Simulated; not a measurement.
Structures of GaGe2O4: which is lowest?

Plane-wave DFT with scalar-relativistic PAW potentials, cutoff 420 eV, Γ-centred meshes chosen by cell and gap, Gaussian smearing with energies taken to zero width. Every cell was relaxed (cell and atoms) in a run of its own, within the symmetry of its start. Functional: PBE.

Relaxed structures (starts from databases or built by putting these elements on another compound's sites):
A. P-42m, 7 atoms in the computed cell, a = 5.193 Å, c = 3.887 Å; sites (symmetry × multiplicity) Ga -42m × 1, Ge 222. × 2, O ..m × 4; start: built
B. I4/mmm, 7 atoms in the computed cell, a = 3.986 Å, c = 10.688 Å; sites (symmetry × multiplicity) Ga 4/mmm × 2, Ge 4mm × 4, O 4mm × 4 + mmm. × 4; start: built

Rank them by energy. Could pressure change the order?

| structure | group | E − E(lowest) (meV/atom) | V (Å³/atom) | gap on mesh (eV) |
| --- | --- | --- | --- | --- |
| A | P-42m | 0.0 | 14.98 | 0.00 |
| B | I4/mmm | 187 | 12.13 | 0.00 |

A is lowest, 187 meV/atom under B. B is denser by 2.85 Å³/atom, so pressure favours it: ΔE/ΔV, with ΔE in eV and 1 eV/Å³ = 160.2 GPa, gives about 11 GPa for equal enthalpy if both cells were rigid, a rough figure since the two compress differently. Other structures may lie lower than all of these, and vibrations aren't counted.

The cell has an odd number of electrons and was run without spin polarisation, which forces a half-filled band: energy, forces and stress belong to that artificial state.

Of two timed runs behind this (PBE cell relaxation; inputs of 7 atoms), the shorter needed 4.1 min of wall time and the longer 4.4 min, on one thread of Arm Neoverse V2 or virtual AMD Turin (Zen 5). Launch command: `dft run input.yaml --threads 1 --pin off --max-ram 2560MiB --backend cpu --events-out ev --progress --plain --runs-dir out`. The hosts were shared, and the program was a development build.
